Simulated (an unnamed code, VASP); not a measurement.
## KBr: VASP beside the unnamed code

```xyz
2
Lattice="0.0000 3.3070 3.3070 3.3070 0.0000 3.3070 3.3070 3.3070 0.0000" Properties=species:S:1:pos:R:3 pbc="T T T"
K     0.0000    0.0000    0.0000
Br    3.3070    3.3070    3.3070
```

The cell was built by a generator and needn't be a form met in nature.

Alike in both runs: task relaxation of cell and atoms; functional PBE; k mesh 5 × 5 × 5; occupations fermi-dirac, width 0.0127 eV; no spin polarisation.

|  | VASP | unnamed code |
| --- | --- | --- |
| version | VASP 6.6.1 | unnamed code |
| potentials or method | VASP PAW PBE potentials, release 64 (K_sv, Br) | PAW plane waves |
| plane-wave cutoff (eV) | 600 | 420 |
| valence electrons in the cell | 16 | 16 |

```tsv
	VASP	unnamed code	unnamed code less VASP
gap on the k mesh at the Fermi level, each at its own relaxed structure (eV)	4.30	4.31	+0.013
relaxed volume (Å³/atom)	37.81	37.63	-0.177
relaxed cell length with the largest relative difference (Å)	4.747	4.739	-0.0074
energy change over the relaxation (meV/atom)	-3	-3	+0.4
```

The unnamed code warned: «stress_scf_threshold_loose».

A hybrid or GW would open this gap; PBE tends to underestimate it.

Time and hardware:

|  | VASP | unnamed code |
| --- | --- | --- |
| wall time | not given | 2.5 s |
| run on | 1 core | 1 thread |
| processor | Intel Xeon 6975P-C (Granite Rapids) | Arm Neoverse V2 |
| launch command | `mpirun -np 1 vasp_std > vasp.out` | `dft run input.yaml --threads 1 --pin off --max-ram 2560MiB --backend cpu --events-out ev --progress --plain --runs-dir out` |

Each time is that of a single run on a shared host, so it is rough. The unnamed code's time covers its whole relaxation, of 4 steps. The unnamed code was a development build. These times show the scale of the cost.
